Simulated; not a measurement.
## Formation energy of Li$_{2}$Hg (fluorite type)

```
CELL_PARAMETERS angstrom
0.00000 3.11210 3.11210
3.11210 0.00000 3.11210
3.11210 3.11210 0.00000
ATOMIC_POSITIONS crystal
Hg 0.00000 0.00000 0.00000
Li 0.25000 0.25000 0.25000
Li 0.75000 0.75000 0.75000
```

The cell comes from a relaxation on PAW files under the same functional, begun from a prototype that needn't be the stable phase.

Level of theory: DFT with LDA, scalar-relativistic, in the program; a Γ-centred 10×10×10 k mesh, Fermi–Dirac smearing of 0.05 eV, no spin polarisation. LAPW: all electrons, basis error target 0.5 meV/atom; PAW: frozen-core files, cutoff 420 eV.

The elements are taken as Hg alpha-Hg, Li bcc, each relaxed on PAW files under the same functional and computed by the same method as the compound; zero-point and thermal terms are left out.

Spin–orbit coupling is left out, which matters for the heavy atoms. The PAW files were made under PBE.

Problem. Give the formation energy by each method, with the residual pressure at this cell and the LAPW gap.

Solution. 

```csv
method,ΔE(formation) (eV/atom),P at this cell (GPa),gap (eV)
LAPW,-0.182,0.03,0.00
PAW,-0.182,0.02,–
```

Problem. Give the LAPW value for one formula unit in kJ/mol.

Solution. -0.182 eV/atom × 3 atoms × 96.485 kJ/(mol·eV) = -52.7 kJ/mol, at zero temperature and without zero-point motion.

Problem. What Bader charges does the PAW density give?

Solution. Hg1 -1.64 e, Li2 +0.82 e.

Cost: of two timed runs behind this (inputs of 3 atoms), the shorter needed 19 s of wall time and the longer 23 s, on one thread of Arm Neoverse V1. Launch command: `dft run input.yaml --threads 1 --pin off --max-ram 3072MiB --backend cpu --events-out ev --progress --plain --runs-dir out`. The hosts were shared, so the times are rough. The program was a development build.
